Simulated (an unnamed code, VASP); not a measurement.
One calculation of CrO2, two programs

File POSCAR:

```
CrO2
1.0
    2.5992216588      0.0000000000      0.0000000000
   -1.2996108294      2.2509919866      0.0000000000
    0.0000000000      0.0000000000     28.8147732808
Cr O
1 2
Direct
    0.3333333333      0.6666666667      0.3123397818
    0.6666666667      0.3333333333      0.3520775872
    0.6666666667      0.3333333333      0.2726019764
```

INCAR.step1

```
SYSTEM = CrO2
ALGO = Normal ; DIPOL = 0.5 0.5 0.312
EDIFF = 1E-4 ; ENCUT = 520
GGA = PE ; IDIPOL = 3
ISMEAR = 0 ; LASPH = .True.
LCHARG = .False. ; LDIPOL = .True.
LREAL = .False. ; LWAVE = .True.
NBANDS = 19 ; NELM = 100
PREC = Accurate ; SIGMA = 0.01
```

INCAR.step2

```
SYSTEM = CrO2
ALGO = Normal ; DIPOL = 0.5 0.5 0.312
EDIFF = 1E-7 ; ENCUT = 520
IDIPOL = 3 ; ISIF = 2
ISMEAR = 0 ; ISTART = 1
LASPH = .True. ; LCHARG = .True.
LDIPOL = .True. ; LELF = .True.
LMIXTAU = .True. ; LREAL = .False.
LVACPOTAV = .True. ; LVHAR = .True.
LWAVE = .False. ; METAGGA = R2SCAN
NBANDS = 19 ; NELM = 100
PREC = Accurate ; SIGMA = 0.01
```

Contents of KPOINTS:

```
k-points
0
Gamma
  12 12 1
  0 0 0
```

Input for the unnamed code:

```yaml
crystal:
  lattice:
    - [2.5992216588, 0.0, 0.0]
    - [-1.2996108294, 2.2509919866, 0.0]
    - [0.0, 0.0, 28.8147732808]
  atoms:
    - { symbol: Cr, position: [0.3333333333, 0.6666666667, 0.3123397818] }
    - { symbol: O, position: [0.6666666667, 0.3333333333, 0.3520775872] }
    - { symbol: O, position: [0.6666666667, 0.3333333333, 0.2726019764] }
  periodic: [true, true, false]
kpoints:
  mp_grid: { grid: [12, 12, 1] }
  band_path:
    path: [[0.0, 0.0, 0.0], [0.5, 0.0, 0.0], [0.3333333333, 0.3333333333, 0.0]]
    npoints: 1
hamiltonian:
  xc: r2scan
scf:
  occupations: { method: fixed }
  n_extra_bands: 4
output:
  forces: true
  stress: true
  eigenvalues: true
```

Alike in both runs: task single point; functional r2SCAN; k mesh 12 × 12 × 1; no spin polarisation.

```csv
,VASP,unnamed code
version,VASP 6.6.1,unnamed code
potentials or method,"VASP PAW PBE potentials, release 64 (Cr_pv, O)","plane waves, PAW"
plane-wave cutoff (eV),520,500
occupations,"gaussian, width 0.01 eV",fixed
valence electrons in the cell,24,26
```

```tsv
	VASP	unnamed code	unnamed code less VASP
gap on the k mesh at the Fermi level (eV)	0.43	0.43	0.000
rms of the force components (eV/Å)	0.080	0.000	-0.0798
```

Atom by atom the forces differ by 0.080 eV/Å (rms over components). The two sets of potentials don't hold the same shells in valence.

Caveats: the PAW data sets were made with another functional, which shifts forces and pressure a little (VASP). Spin polarisation is off, so any magnetic state and its effect on volume and gap are missing.

How long it took:

- unnamed code: 19 s of wall time on 2 threads of an Arm Neoverse N1, started by `dft run input.yaml --threads 2 --pin off --max-ram 2764MiB --backend cpu --events-out ev --progress --plain --runs-dir out`.

Each run was timed once on a host shared with other jobs, which can slow it. A time includes anything else that the run computed. The unnamed code was a development build. These times show the scale of the cost.
